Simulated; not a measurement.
## Ti2SnTe3: competing structures

Theory: DFT PBE, scalar-relativistic, plane waves, PAW. All cells share a 420 eV cutoff and Γ-centred k meshes spaced at most about 0.3 Å⁻¹ (about 0.25 or finer for metals, 2π included). No spin polarisation.

The zero of energy is the elements' standard structures at the same level; no fitted shifts are applied. The references include grey tin.

Temperature and zero-point effects are left out. Only the structures computed here compete, so a lower one can exist. For metals, differences of a few meV/atom aren't resolved. Spin–orbit coupling, which can matter for Te, is left out. The reference form of Te is held partly by dispersion forces, which this level lacks.

Invented guesses were relaxed alike, and ends that match in structure were merged. ΔE counts from the first row. Coordination counts Te atoms around Sn and Ti (those within 1.25 times the shortest such distance or 1.15 times the sum of covalent radii, 1.27 where that leaves under three; a plus sign parts nearer from farther groups; the shortest distance is added where it exceeds 1.18 times the sum of covalent radii). The ends were matched against large subsets of the Crystallography Open Database and the Materials Project, so a missing match doesn't prove that a structure is unreported.

| # | reached from | type and space group | atoms | Å³/atom | coordination | ΔE (meV/atom) | gap on mesh (eV) | in databases |
| --- | --- | --- | --- | --- | --- | --- | --- | --- |
| 1 | random cell | I4/mmm (No. 139) | 6 | 30.5 | Ti 4, Sn 6 | 0 | 0.00 | no match |
| 2 | Zr2Sb3Pd type (P-4m2) | P-4m2 (No. 115) | 6 | 23.8 | Ti 7, Sn 4+4 | 7 | 0.00 | no match |
| 3 | SmSi2Rh3 type (P6/mmm) | P6/mmm (No. 191) | 6 | 28.0 | Ti 6, Sn 12 from 4.1 Å | 217 | 0.00 | no match |
| 4 | Eu2Ge3Au type (P-6m2) | P-6m2 (No. 187) | 6 | 25.2 | Ti 9, Sn 5 | 645 | 0.00 | no match |

The lowest: Space group I4/mmm (No. 139), tetragonal, a = 4.280 Å, c = 19.959 Å. Around Ti lie 4 Te at 2.75 Å and 4 Ti at 3.03 Å; Sn is surrounded by 4 Te at 3.03 Å and 2 Te at 3.26 Å; around Te on a site of symmetry 4mm lie 4 Ti at 2.75 Å and 1 Sn at 3.26 Å; Te on a site of symmetry 4/mmm is surrounded by 4 Sn at 3.03 Å. Its energy over the elements is −0.32 eV/atom. It lies below the elements, which doesn't yet make it stable against other compounds or structures. An observed structure of this formula, if there is one, may be missing.

```cif
data_structure
_symmetry_space_group_name_H-M 'I4/mmm'
_symmetry_Int_Tables_number 139
_cell_length_a 4.2799
_cell_length_b 4.2799
_cell_length_c 19.9586
_cell_angle_alpha 90.000
_cell_angle_beta 90.000
_cell_angle_gamma 90.000
_cell_volume 365.59
loop_
_atom_site_label
_atom_site_type_symbol
_atom_site_symmetry_multiplicity
_atom_site_Wyckoff_symbol
_atom_site_fract_x
_atom_site_fract_y
_atom_site_fract_z
_atom_site_occupancy
Ti1 Ti 4 d 0.00000 0.50000 0.25000 1
Sn1 Sn 2 b 0.50000 0.50000 0.00000 1
Te1 Te 4 e 0.50000 0.50000 0.16330 1
Te2 Te 2 a 0.00000 0.00000 0.00000 1
```

The second: Space group P-4m2 (No. 115), tetragonal, a = 4.190 Å, c = 8.121 Å. Around Ti lie 7 Te at 2.94–3.10 Å and 2 Sn at 2.98 Å; around Sn lie 4 Te at 2.96 Å, 4 Ti at 2.98 Å and 4 Te at 3.70 Å; around Te on a site of symmetry 2mm lie 5 Ti at 2.94–3.10 Å; Te on a site of symmetry -4m2 is surrounded by 4 Sn at 2.96 Å and 4 Ti at 2.98 Å. Counting Te atoms around Sn and Ti, the first has Ti 4, Sn 6 and the second has Ti 7, Sn 4+4. Cells relaxed within their symmetry can be saddle points.

```xyz
6
Lattice="4.1897 0.0000 0.0000 0.0000 4.1897 0.0000 0.0000 0.0000 8.1212" Properties=species:S:1:pos:R:3 pbc="T T T"
Ti    2.0948    0.0000    5.9974
Ti    0.0000    2.0948    2.1238
Sn    2.0948    2.0948    0.0000
Te    2.0948    0.0000    3.0527
Te    0.0000    2.0948    5.0684
Te    0.0000    0.0000    0.0000
```

Some candidate types were left out of the draw beforehand, so a known form may be missing.
